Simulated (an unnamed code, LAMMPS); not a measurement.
# Al2O3 with crystalline order left by the classical run (130 atoms): where an added charge goes, part 3 of 4

Aim: add and remove one electron in Al2O3 with crystalline order left by the classical run (130 atoms), with atoms held and relaxed, and read trapping energy and localisation.

unnamed code; Kohn-Sham DFT, PBE, PAW (set soft_2), plane waves.

The cell: 52 Al and 78 O. The quench rate of 10 K/ps is orders of magnitude faster than experiment. The network of bonds at the start is that of the classical potential that made the cell. Sampling is at Γ alone, for a cell whose shortest periodic width is 11 Å.

So far. Step 3 (Relaxation): The relaxation converged after 6 steps, 8.88 eV below its start, with a largest force component of 0.015 eV/Å. Step 5 (An extra electron, atoms held): An extra electron, atoms held: the energy stands 8.59 eV above that of the reference, with a moment of 0.52 μB. An odd electron should give 1 μB; this run ended with the carrier shared between both spins.

### 6. An extra electron, atoms relaxed

The atoms now respond to the charge; the energy gained comes from screening by the atoms, from trapping if the charge localises, and from any strain left in the reference.

File input.yaml:

```yaml
crystal:
  lattice:
    - [11.301, 0.0, 0.0]
    - [0.0, 11.301, 0.0]
    - [0.0, 0.0, 11.301]
  atoms:
    [... the 130 atom lines of step 4 ...]
total_charge: -1
kpoints:
  mp_grid: { grid: [1, 1, 1] }
hamiltonian:
  xc: pbe
scf:
  occupations: { method: fermi_dirac, width: 0.01 }
  lower_state_search: "off"
output:
  forces: true
magnetization:
  spin_polarized: true
  initial_magnetization: 1
relax:
  f_tol: 0.05
  max_steps: 90
```

Launch:

```
> dft run input.yaml --threads 4 --pin off --max-ram 12288MiB --backend cpu --events-out ev --progress --plain --runs-dir out
```

Numbers of over 12 decimals in the logs are rounded to 6 here.

The program printed:

```text
[...]
Crystal: 130 atoms, lattice volume = 1443.280 Å³
Basis set: ecut = 420 eV, 28257 PW (Γ), exchange–correlation on 160×160×160 points (8 copies of the dense FFT grid, shifted against one another)
Bands: 443, of which v1, the nominal top of the filled ones, is band 313 counted from 1 (312 counted from 0)
Symmetry: 1 space group operations
[...]
k-points: 1
[...]
Starting moments: Σ|m| = 1 μB on 130 of 130 sites
[...]
SCF iter   1: F=—  HF=-72441.628378 eV  |F-HF|=—  |Δ(HF+E_count)|=         —  Δρ=5.91e-2 (↑5.85e-2 ↓5.91e-2)  dr2=2.13e2  dr2_m=2.00e-3  M=1.000 μB ∫|m|=1.002 μB  β_m=1.00  ethr=3.10e-3  ⟨swp⟩=6.0  Hψ=3798  notcnv=0  defer=92
[...]
SCF iter   2: F=—  HF=-72393.617031 eV  |F-HF|=—  |Δ(HF+E_count)|=         —  Δρ=2.64e-2 (↑2.63e-2 ↓2.64e-2)  dr2=4.67e1  dr2_m=4.15e-4  M=0.651 μB ∫|m|=0.685 μB  β_m=0.30  ethr=3.10e-3  ⟨swp⟩=2.5  Hψ=1656  notcnv=0  defer=248
[...]
SCF iter   7: F=—  HF=-72383.018041 eV  |F-HF|=—  |Δ(HF+E_count)|=   3.88e-2  Δρ=2.55e-4 (↑2.21e-4 ↓2.55e-4)  dr2=3.31e-3  dr2_m=3.29e-5  M=0.585 μB ∫|m|=0.613 μB  β_m=0.30  ethr=5.17e-6  ⟨swp⟩=3.0  Hψ=1257  notcnv=0  defer=248
[...]
SCF iter  11: F=-72383.022556 eV  HF=-72383.022558 eV  |F-HF|=1.79e-6  |Δ(HF+E_count)|=   2.72e-5  Δρ=1.48e-5 (↑1.48e-5 ↓1.41e-5)  dr2=8.92e-6  dr2_m=1.84e-7  M=0.553 μB ∫|m|=0.578 μB  ethr=3.86e-9  ⟨swp⟩=3.5  Hψ=1997  notcnv=0
SCF 1 converged in 11 iterations: F = -72383.022556 eV  dr2 = 8.92e-6
[...]
relax step   1: F+E_penalty+E_count = -72383.02255618 eV  Δ(F+E_penalty+E_count) = +0.000e0 eV  max|allowed force component| = 9.720e-2 eV/Å  Δτ_max = 0.0000 Å  (11 SCF iters, dr2 threshold 6.25e-5 eV, accepted)
[...]
Starting moments: Σ|m| = 1 μB on 130 of 130 sites; this step starts from the density that it was given
[...]
SCF iter   3: F=—  HF=-72383.029758 eV  |F-HF|=—  |Δ(HF+E_count)|=   1.63e-4  Δρ=3.03e-5 (↑3.03e-5 ↓3.03e-5)  dr2=4.46e-5  dr2_m=1.74e-8  M=0.552 μB ∫|m|=0.577 μB  β_m=0.59  ethr=1.29e-7  ⟨swp⟩=2.0  Hψ=1108  notcnv=0  defer=248
[...]
SCF iter   9: F=-72383.027520 eV  HF=-72383.027520 eV  |F-HF|=4.16e-9  |Δ(HF+E_count)|=   1.41e-8  Δρ=3.92e-7 (↑3.92e-7 ↓3.44e-7)  dr2=1.30e-9  dr2_m=1.40e-9  M=0.546 μB ∫|m|=0.571 μB  β_m=0.94  ethr=1.00e-12  ⟨swp⟩=1.0  Hψ=2160  notcnv=0
SCF iter  10: F=-72383.027520 eV  HF=-72383.027520 eV  |F-HF|=1.80e-9  |Δ(HF+E_count)|=   1.60e-8  Δρ=2.51e-7 (↑2.51e-7 ↓2.18e-7)  dr2=4.21e-10  dr2_m=5.97e-10  M=0.545 μB ∫|m|=0.570 μB  ethr=1.00e-12  ⟨swp⟩=1.0  Hψ=2160  notcnv=0
SCF 2 converged in 10 iterations: F = -72383.027520 eV  dr2 = 4.21e-10
relax step   2: F+E_penalty+E_count = -72383.02751988 eV  Δ(F+E_penalty+E_count) = -4.964e-3 eV  max|allowed force component| = 4.991e-2 eV/Å  Δτ_max = 0.0049 Å  (10 SCF iters, accepted)
SCF converged after 10 iterations
Magnetization: 0.5454 μB (312.7727 up, 312.2273 down)
Absolute magnetization: 0.5711 μB (∫|ρ↑−ρ↓|, with the PAW one-centre terms)
[...]
Per-site moments (μB) at R_I (Å): [(0.000865146, 0.761446), (0.000891999, 0.719327), (0.000574294, 0.770881), (0.000851155, 0.747152), (0.000865973, 0.721676), [...]
Free energy (F): -72383.027520 eV
[...]
Internal energy: -72383.016800 eV  (E = F + TS)
E sigma→0 (E₀):  -72383.022160 eV
Entropy (-TS):   -0.010720 eV (-0.082 meV/atom)
Fermi energy:    8.591242 eV
[...]
Σ components = -72383.027520   (vs F -72383.027520, Δ=0.00e0)
--- Forces (eV/Å), atoms counted from 1 ---
  atom   1  Al    -0.00830956     0.00400519     0.00084205
  atom   2  Al     0.02915695    -0.00818001    -0.01710477
  atom   3  Al    -0.00649392    -0.00326882    -0.02571388
  atom   4  Al    -0.00785806    -0.00357236    -0.00321136
[...]
atom 130  O     -0.00620254     0.00803332     0.00631480
  max |Σ_I F_I| component: 1.48e-4 eV/Å
--- Relaxed structure (2 steps of the walk, 2 accepted, 0 SCFs on fresh bases) ---
  F+E_penalty+E_count = -72383.02751988 eV   max|allowed force component| = 4.991e-2 eV/Å
  atoms:
    - { symbol: Al, position: [0.034515, 0.025167, 0.581751] }
    - { symbol: Al, position: [0.571248, 0.043030, 0.160313] }
    - { symbol: Al, position: [0.174294, 0.094177, 0.378418] }
    - { symbol: Al, position: [0.494990, 0.576606, 0.674502] }
[...]
- { symbol: O, position: [0.151906, 0.455757, 0.559668] }
```

It took 93 s on 4 threads of Intel Xeon at 2.80GHz (Skylake/Cascade Lake), shared host; peak memory 3.3 GiB; 5.8 min of CPU time.

The relaxation converged after 2 steps, 0.00496 eV below its start, with a largest force component of 0.050 eV/Å.

An extra electron, atoms relaxed: the energy stands 8.59 eV above that of the reference, with a moment of 0.55 μB. An odd electron should give 1 μB; this run ended with the carrier shared between both spins.

### 7. An extra electron, levels at the relaxed geometry

A single point at the new geometry gives levels and spin density.

File input.yaml:

```yaml
crystal:
  lattice:
    - [11.301, 0.0, 0.0]
    - [0.0, 11.301, 0.0]
    - [0.0, 0.0, 11.301]
  atoms:
    - { symbol: Al, position: [0.03451, 0.02517, 0.58175] }
    - { symbol: Al, position: [0.57125, 0.04303, 0.16031] }
    - { symbol: Al, position: [0.17429, 0.09418, 0.37842] }
    - { symbol: Al, position: [0.49499, 0.57661, 0.6745] }
    - { symbol: Al, position: [0.08299, 0.35204, 0.66402] }
    - { symbol: Al, position: [0.22663, 0.37887, 0.44055] }
    [... 118 atom lines left out ...]
    - { symbol: O, position: [0.39842, 0.69277, 0.31079] }
    - { symbol: O, position: [0.2129, 0.27135, 0.72077] }
    - { symbol: O, position: [0.07361, 0.64473, 0.33409] }
    - { symbol: O, position: [0.43364, 0.89426, 0.87699] }
    - { symbol: O, position: [0.87655, 0.04229, 0.61962] }
    - { symbol: O, position: [0.15191, 0.45576, 0.55967] }
total_charge: -1
kpoints:
  mp_grid: { grid: [1, 1, 1] }
hamiltonian:
  xc: pbe
scf:
  occupations: { method: fermi_dirac, width: 0.01 }
  lower_state_search: "off"
output:
  forces: true
  stress: true
  populations: true
  dos:
    method: { smearing: { sigma: 0.1 } }
    de: 0.1
    projected: { site_lists: { Al: [Al], O: [O] } }
  eigenvalues: true
  write_density: true
  write_potential: true
  volumetric_format: npy
magnetization:
  spin_polarized: true
  initial_magnetization: 1
```

The program printed:

```text
[...]
Crystal: 130 atoms, lattice volume = 1443.280 Å³
Basis set: ecut = 420 eV, 28257 PW (Γ), exchange–correlation on 160×160×160 points (8 copies of the dense FFT grid, shifted against one another)
Bands: 443, of which v1, the nominal top of the filled ones, is band 313 counted from 1 (312 counted from 0)
Symmetry: 1 space group operations
[...]
k-points: 1
[...]
Starting moments: Σ|m| = 1 μB on 130 of 130 sites
[...]
SCF iter   1: F=—  HF=-72441.633343 eV  |F-HF|=—  |Δ(HF+E_count)|=         —  Δρ=5.91e-2 (↑5.85e-2 ↓5.91e-2)  dr2=2.13e2  dr2_m=2.02e-3  M=1.000 μB ∫|m|=1.002 μB  β_m=1.00  ethr=3.10e-3  ⟨swp⟩=6.0  Hψ=3798  notcnv=0  defer=92
[...]
SCF iter  18: F=-72383.027533 eV  HF=-72383.027533 eV  |F-HF|=1.37e-9  |Δ(HF+E_count)|=   5.81e-8  Δρ=2.18e-7 (↑2.18e-7 ↓1.96e-7)  dr2=8.65e-10  dr2_m=3.60e-10  M=0.545 μB ∫|m|=0.570 μB  ethr=2.62e-12  ⟨swp⟩=5.5  Hψ=5021  notcnv=0
SCF 1 converged in 18 iterations: F = -72383.027533 eV  dr2 = 8.65e-10
[...]
SCF converged after 18 iterations
Magnetization: 0.5451 μB (312.7725 up, 312.2275 down)
Absolute magnetization: 0.5708 μB (∫|ρ↑−ρ↓|, with the PAW one-centre terms)
[...]
Per-site moments (μB) at R_I (Å): [(0.000864419, 0.761417), (0.000891467, 0.719331), (0.000573897, 0.770857), (0.0008505, 0.747151), (0.000865488, 0.721674), [...]
Free energy (F): -72383.027533 eV
[...]
Internal energy: -72383.016809 eV  (E = F + TS)
E sigma→0 (E₀):  -72383.022171 eV
Entropy (-TS):   -0.010724 eV (-0.082 meV/atom)
Fermi energy:    8.591206 eV
[...]
--- Forces (eV/Å), atoms counted from 1 ---
  atom   1  Al    -0.00688949     0.00374370     0.00110799
  atom   2  Al     0.02914805    -0.00802358    -0.01670587
  atom   3  Al    -0.00548111    -0.00421288    -0.02608406
  atom   4  Al    -0.00784204    -0.00386002    -0.00289500
  atom   5  Al     0.01091857    -0.01305492    -0.00243456
  atom   6  Al     0.00307278    -0.00338242    -0.01375931
  atom   7  Al    -0.00044590    -0.02085994    -0.03031382
  atom   8  Al     0.01011823    -0.00877499    -0.01840036
  atom   9  Al     0.00385146     0.00682566     0.01394953
  atom  10  Al     0.00054227     0.01016945    -0.03544598
  atom  11  Al    -0.00549698     0.02122584     0.00584023
  atom  12  Al    -0.01484277     0.00479743    -0.00167428
  atom  13  Al    -0.00798049    -0.01962424    -0.01564031
  atom  14  Al     0.00454602     0.00080843     0.00712496
[...]
atom 129  O      0.01247158     0.00107066    -0.00080951
  atom 130  O     -0.00709310     0.00768591     0.00654642
  max |Σ_I F_I| component: 1.48e-4 eV/Å
--- Stress (GPa, compression-positive) ---
       -2.013733      -1.911481       2.085179
       -1.911494      -6.779527      -1.087956
        2.085171      -1.087965      -5.509683
  P = ⅓ Tr σ = -4.7676 GPa (-47.676 kbar)
--- Band table (eV) ---
[...]
--- Löwdin populations: 130 sites ---
  site symbol       q [e]    m [muB]
     0     Al      1.6963     0.0054
     1     Al      1.6299     0.0101
     2     Al      1.7356     0.0043
[...]
129      O      6.8303     0.0018
  spilling = 0.008236 (of n_electrons = 625.000000)
```

Wall time 2 min (4 threads); peak memory 3.4 GiB; 7.4 min of CPU time.

An extra electron, levels at the relaxed geometry: the energy stands 8.59 eV above that of the reference, with a moment of 0.55 μB. An odd electron should give 1 μB; this run ended with the carrier shared between both spins.

The levels nearest the highest filled one (over half full), pooled over k-points and spins:

| level less the highest filled one (eV) | occupation |
| --- | --- |
| -3.48 | 1 |
| -3.45 | 1 |
| -3.45 | 1 |
| 0 | 0.773 |
| 0.0245 | 0.227 |
| 1.77 | 0 |
| 1.80 | 0 |
| 1.82 | 0 |

### 8. Neutral at the geometry of the electron

The neutral cell at the new geometry gives the energy of that geometry without the charge.

File input.yaml:

```yaml
crystal:
  lattice:
    - [11.301, 0.0, 0.0]
    - [0.0, 11.301, 0.0]
    - [0.0, 0.0, 11.301]
  atoms:
    [... the 130 atom lines of step 7 ...]
kpoints:
  mp_grid: { grid: [1, 1, 1] }
hamiltonian:
  xc: pbe
scf:
  occupations: { method: fixed }
output:
  forces: true
  stress: true
  populations: true
  dos:
    method: { smearing: { sigma: 0.1 } }
    de: 0.1
    projected: { site_lists: { Al: [Al], O: [O] } }
  eigenvalues: true
```

The program printed:

```text
[...]
Crystal: 130 atoms, lattice volume = 1443.280 Å³
Basis set: ecut = 420 eV, 28257 PW (Γ), exchange–correlation on 160×160×160 points (8 copies of the dense FFT grid, shifted against one another)
Bands: 442, of which v1, the nominal top of the filled ones, is band 312 counted from 1 (311 counted from 0)
Symmetry: 1 space group operations
[...]
k-points: 1
[...]
SCF iter   1: F=—  HF=-72391.616522 eV  |F-HF|=—  |Δ(HF+E_count)|=         —  Δρ=2.18e-3  dr2=9.23e-2  ethr=1.77e-3  ⟨swp⟩=5.0  Hψ=1577  notcnv=0  defer=125
[...]
SCF iter   8: F=—  HF=-72391.614562 eV  |F-HF|=—  |Δ(HF+E_count)|=   7.86e-7  Δρ=6.17e-6  dr2=4.28e-7  ethr=1.37e-10  ⟨swp⟩=2.0  Hψ=630  notcnv=0  defer=124
SCF iter   9: F=-72391.614562 eV  HF=-72391.614562 eV  |F-HF|=1.26e-8  |Δ(HF+E_count)|=   4.83e-8  Δρ=1.19e-6  dr2=1.78e-8  ethr=1.60e-11  ⟨swp⟩=18.0  Hψ=3008  notcnv=0
SCF 1 converged in 9 iterations: F = -72391.614562 eV  dr2 = 1.78e-8
[...]
SCF converged after 9 iterations
Free energy (F): -72391.614562 eV
[...]
Internal energy: -72391.614562 eV  (E = F + TS)
E sigma→0 (E₀):  -72391.614562 eV
Fermi energy:    5.149076 eV
[...]
Σ components = -72391.614562   (vs F -72391.614562, Δ=0.00e0)
--- Forces (eV/Å), atoms counted from 1 ---
  atom   1  Al     0.02135334    -0.00151280    -0.00544360
  atom   2  Al    -0.02525124     0.01358873     0.02117347
  atom   3  Al     0.00746299    -0.00399678     0.02011581
  atom   4  Al     0.00995822     0.00147547     0.00695996
[...]
atom 130  O      0.00644176     0.00765587    -0.01472579
  max |Σ_I F_I| component: 1.75e-4 eV/Å
--- Stress (GPa, compression-positive) ---
       -2.298652      -1.973930       2.143600
       -1.973943      -7.134711      -1.132393
        2.143592      -1.132402      -5.825797
  P = ⅓ Tr σ = -5.0864 GPa (-50.864 kbar)
--- Band table (eV) ---
[...]
--- Löwdin populations: 130 sites ---
  site symbol       q [e]
     0     Al      1.6848
     1     Al      1.6124
     2     Al      1.7254
[...]
129      O      6.8280
  spilling = 0.008197 (of n_electrons = 624.000000)
```

Elapsed: 33 s, on 4 threads; peak memory 2 GiB.

Neutral at the geometry of the electron: the energy stands 0.00219 eV above that of the reference.

### 9. An extra hole, atoms held

The electron count changes by one with the atoms held: a vertical process, on a uniform background, with spin and a narrow Fermi–Dirac smearing. Its energy against the neutral cell hangs on the program's zero of potential.

input.yaml: that of step 8 with these lines changed.

```diff
@@ -6,3 +6,4 @@
   atoms:
-    [... the 130 atom lines of step 7 ...]
+    [... the 130 atom lines of step 4 ...]
+total_charge: 1
 kpoints:
@@ -12,3 +13,4 @@
 scf:
-  occupations: { method: fixed }
+  occupations: { method: fermi_dirac, width: 0.01 }
+  lower_state_search: "off"
 output:
@@ -22 +24,7 @@
   eigenvalues: true
+  write_density: true
+  write_potential: true
+  volumetric_format: npy
+magnetization:
+  spin_polarized: true
+  initial_magnetization: 1
```

The program printed:

```text
[...]
Crystal: 130 atoms, lattice volume = 1443.280 Å³
Basis set: ecut = 420 eV, 28257 PW (Γ), exchange–correlation on 160×160×160 points (8 copies of the dense FFT grid, shifted against one another)
Bands: 442, of which v1, the nominal top of the filled ones, is band 312 counted from 1 (311 counted from 0)
Symmetry: 1 space group operations
[...]
k-points: 1
[...]
Starting moments: Σ|m| = 1 μB on 130 of 130 sites
[...]
SCF iter   1: F=—  HF=-72461.413762 eV  |F-HF|=—  |Δ(HF+E_count)|=         —  Δρ=6.21e-2 (↑6.21e-2 ↓6.16e-2)  dr2=2.33e2  dr2_m=1.49e-1  M=1.000 μB ∫|m|=1.022 μB  β_m=1.00  ethr=3.10e-3  ⟨swp⟩=6.0  Hψ=3788  notcnv=0  defer=90
[...]
SCF iter   2: F=—  HF=-72408.194894 eV  |F-HF|=—  |Δ(HF+E_count)|=         —  Δρ=2.86e-2 (↑2.71e-2 ↓2.86e-2)  dr2=5.22e1  dr2_m=1.62e-1  M=0.454 μB ∫|m|=0.619 μB  β_m=0.30  ethr=3.10e-3  ⟨swp⟩=3.0  Hψ=1656  notcnv=0  defer=246
[...]
spin=Collinear: Kerker preconditioning applied to the charge; magnetization (m = ρ↑ − ρ↓) channel mixes plain (no charge-response kernel on spin).
SCF iter   3: F=—  HF=-72400.700522 eV  |F-HF|=—  |Δ(HF+E_count)|=    7.49e0  Δρ=1.98e-2 (↑1.94e-2 ↓1.98e-2)  dr2=2.35e1  dr2_m=6.63e-2  M=0.990 μB ∫|m|=1.081 μB  β_m=0.30  ethr=3.10e-3  ⟨swp⟩=3.0  Hψ=1265  notcnv=0  defer=246
SCF iter   4: F=—  HF=-72396.997031 eV  |F-HF|=—  |Δ(HF+E_count)|=    3.70e0  Δρ=1.57e-2 (↑1.17e-2 ↓1.57e-2)  dr2=8.26e0  dr2_m=2.98e-1  M=0.945 μB ∫|m|=1.091 μB  β_m=0.30  ethr=3.10e-3  ⟨swp⟩=2.0  Hψ=1132  notcnv=0  defer=246
[...]
SCF iter   8: F=—  HF=-72396.583341 eV  |F-HF|=—  |Δ(HF+E_count)|=   9.20e-3  Δρ=3.47e-3 (↑1.85e-3 ↓3.47e-3)  dr2=7.38e-1  dr2_m=2.05e-2  M=1.000 μB ∫|m|=1.104 μB  β_m=0.30  ethr=1.68e-4  ⟨swp⟩=1.0  Hψ=638  notcnv=0  defer=246
[...]
SCF iter  12: F=—  HF=-72396.582720 eV  |F-HF|=—  |Δ(HF+E_count)|=   2.61e-3  Δρ=1.55e-3 (↑7.37e-4 ↓1.55e-3)  dr2=1.56e-1  dr2_m=8.21e-3  M=0.999 μB ∫|m|=1.098 μB  β_m=0.10  ethr=3.75e-5  ⟨swp⟩=3.0  Hψ=654  notcnv=0  defer=246
[...]
SCF iter  31: F=-72396.588005 eV  HF=-72396.588005 eV  |F-HF|=6.43e-9  |Δ(HF+E_count)|=   1.02e-9  Δρ=5.07e-7 (↑9.02e-8 ↓5.07e-7)  dr2=7.98e-9  dr2_m=7.71e-10  M=1.000 μB ∫|m|=1.099 μB  β_m=0.26  ethr=1.00e-12  ⟨swp⟩=4.0  Hψ=3806  notcnv=0
SCF iter  32: F=-72396.588005 eV  HF=-72396.588005 eV  |F-HF|=1.40e-9  |Δ(HF+E_count)|=  5.82e-11  Δρ=3.16e-7 (↑6.57e-8 ↓3.16e-7)  dr2=2.24e-9  dr2_m=3.21e-10  M=1.000 μB ∫|m|=1.099 μB  ethr=1.00e-12  ⟨swp⟩=4.5  Hψ=3279  notcnv=0
SCF 1 converged in 32 iterations: F = -72396.588005 eV  dr2 = 2.24e-9
[...]
SCF converged after 32 iterations
Magnetization: 0.9996 μB (311.9998 up, 311.0002 down)
Absolute magnetization: 1.1002 μB (∫|ρ↑−ρ↓|, with the PAW one-centre terms)
[...]
Per-site moments (μB) at R_I (Å): [(-7.849047654412002e-5, 0.761608), (1.3861607296937322e-5, 0.718919), (-0.000328182, 0.770741), (-0.000403442, 0.747206), (-1.748012113520181e-5, [...]
Free energy (F): -72396.588005 eV
[...]
Internal energy: -72396.573582 eV  (E = F + TS)
E sigma→0 (E₀):  -72396.580793 eV
Entropy (-TS):   -0.014423 eV (-0.111 meV/atom)
Fermi energy:    4.842207 eV
[...]
Σ components = -72396.588005   (vs F -72396.588005, Δ=0.00e0)
--- Forces (eV/Å), atoms counted from 1 ---
  atom   1  Al    -0.06678450     0.09911425     0.12547231
  atom   2  Al     0.09506249     0.09923413    -0.18212400
  atom   3  Al    -0.24992639     0.48909313     0.05423400
  atom   4  Al    -0.22354238    -0.02153820     0.50758019
[...]
atom 130  O      0.04454622     0.06306926    -0.01121764
  max |Σ_I F_I| component: 1.56e-4 eV/Å
--- Stress (GPa, compression-positive) ---
       -1.860114      -2.014301       2.018005
       -2.014314      -6.475156      -1.120277
        2.017996      -1.120286      -5.278718
  P = ⅓ Tr σ = -4.5380 GPa (-45.380 kbar)
--- Band table (eV) ---
[...]
--- Löwdin populations: 130 sites ---
  site symbol       q [e]    m [muB]
     0     Al      1.6809    -0.0009
     1     Al      1.6070    -0.0001
     2     Al      1.7204    -0.0029
[...]
129      O      6.8253     0.0009
  spilling = 0.008127 (of n_electrons = 623.000000)
```

Run time: 2 min. Hardware: 4 threads; peak memory 3.4 GiB; 7.4 min of CPU time.

An extra hole, atoms held: the energy stands 4.97 eV below that of the reference, with a moment of 1.00 μB.

The levels nearest the highest filled one (over half full), pooled over k-points and spins:

| level less the highest filled one (eV) | occupation |
| --- | --- |
| -0.0781 | 1 |
| -0.0737 | 1 |
| -0.0277 | 0.969 |
| 0 | 0.662 |
| 0.0121 | 0.37 |
| 3.80 | 0 |
| 3.81 | 0 |
| 5.57 | 0 |

Spin density in the ab plane at fractional z = 0.160, with atoms of Al and O within 0.2 Å of it.

Values in units of 1e-3 e/Å³, 13 rows by 16 columns, each cell a mean:
```
 0.0  0.0  0.0  0.0  0.0  0.0  0.0  0.2  0.2  0.0  0.0  0.0  0.0  0.0  0.0  0.0
 2.2  1.5  0.0 -0.1  0.0  0.0  0.0  0.0  0.0  0.0  0.0  0.0  0.0  0.0  0.0  0.0
 0.6  0.3  0.0  0.1  0.0  0.0  0.0  0.0  0.0  0.0  0.0  0.1  0.0  0.0  0.0  0.0
 0.0  0.0  0.3  3.1  1.5  0.0  0.0  0.0  0.0  0.0  0.1  0.3  0.1  0.0  0.0  0.0
 0.0  0.0  1.0  5.8  0.4 -0.1 -0.1  0.0  0.0  0.0  0.0  0.0  0.0  0.0  0.4  0.1
 0.0  0.0  0.0  0.1  0.0 -0.1  0.1  0.0  0.0  0.0  0.1  0.0  0.0  0.0  1.1  0.3
 0.1  0.7  0.3  0.0  0.0  0.0  0.3  0.2  0.0  0.0  0.0  0.0  0.0  0.0  0.0  0.0
 1.4  3.1  0.9  0.1  0.0  0.0  0.0  0.0  0.0  0.0  0.0  0.1  0.3  0.2  0.0  0.3
 0.1  0.1  0.1  0.0  0.0  0.0  0.0  0.0  0.0  0.0  0.0  0.1  0.5  0.6  0.0  0.0
 0.0  0.0  0.0  0.1  0.4  0.1  0.0  0.0  0.0  0.0  0.0  0.0  0.0  0.0  0.0  0.1
 0.0  0.0  0.0  0.0  0.0  0.0  0.1  0.6  0.0  0.0  0.2  0.1  0.0  0.0  0.0  0.0
 0.0  0.5  0.5  0.1  0.0  0.0  0.1  0.4  0.0  0.0  0.1  0.1  0.0  0.1  0.3  0.1
 0.0  0.1  0.1  0.0  0.0  0.0  0.0  0.1  0.1  0.0  0.0  0.0  0.0  0.2  0.9  0.1
```
Columns run along a (11.3 Å), rows up along b (11.3 Å). Atoms in or near the plane, at fractional coordinates: Al at (0.57, 0.04), Al at (0.10, 0.26), Al at (0.82, 0.20), Al at (0.31, 0.12), Al at (0.06, 0.67), Al at (0.55, 0.28), O at (0.27, 0.28), O at (0.22, 0.69), O at (0.79, 0.37), O at (0.91, 0.60), O at (0.04, 0.84).

[end of part 3 of 4]

[Logs are printed without paths, hosts, clocks, repeated set-up lines and the standing remarks that a program may print on its own settings, such as how far it seeks lower states.]

[Hosts, paths, dates, database ids (printed as entryN), source tags and the programs' standing remarks are cut or masked in the printed files.]
